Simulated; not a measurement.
**ScBi2ClO4, a cell with some sites substituted**

```yaml
crystal:
  lattice:
    - [3.86516, 0.03215, 0.00524]
    - [0.03215, 3.86163, 0.03305]
    - [0.01215, 0.07655, 9.09967]
  atoms:
    - { symbol: Cl, position: [0.99135, 0.97220, 0.49188] }
    - { symbol: Sc, position: [0.00513, 0.02603, 0.00155] }
    - { symbol: O, position: [0.48434, 0.00513, 0.84480] }
    - { symbol: O, position: [0.00450, 0.47880, 0.84646] }
    - { symbol: O, position: [0.48606, 0.01336, 0.13220] }
    - { symbol: O, position: [0.99145, 0.48110, 0.14069] }
    - { symbol: Bi, position: [0.51212, 0.51660, 0.71469] }
    - { symbol: Bi, position: [0.51042, 0.50439, 0.28216] }
```

The numbers come from plane-wave PAW DFT: r2SCAN, no spin polarisation, 500 eV, 5×5×2 (shifted by 0.5, 0, 0.5 steps) k points, fermi-dirac occupations (width 0.1 eV). Nothing was relaxed.

Metal or insulator? Give the gap.

The gap on the k mesh is 2.26 eV; the mesh may miss the band edges, so the true gap of this level can be smaller.

How is the charge shared?

Bader charges in e: Sc +2.18, Bi +1.81, Cl -0.77, O -1.26. In the mean Sc gives up most and O takes most.

Describe some of the short contacts.

Sc–O at 2.18 Å: least valence density 0.41 e/Å³ and ELF 0.15 there. O–Bi at 2.25 Å: least valence density 0.55 e/Å³ and ELF 0.28 there. O–O at 2.58 Å: least valence density 0.17 e/Å³ and ELF 0.06 there, a closed-shell (ionic or weak) contact. These are pseudo-fields; inside the PAW spheres they differ from the all-electron ones.

Where is the largest force?

The largest is on Bi8: 3.25 eV/Å, components (-0.17, -0.13, -3.25). It makes 58° with the line to a nearest neighbour, O6 at 2.26 Å.

Origin: a cell with some sites substituted, so it need not be a known compound. Caveats: an odd or shifted mesh can miss the band edges, so this level's true gap may be smaller; no spin-orbit coupling, which can shift this gap by tenths of an eV; atoms or cell far from equilibrium.

Time and hardware: the run behind this (8 atoms in its input) took 35 s of wall time on 2 threads (processor not recorded). The program was a development build.
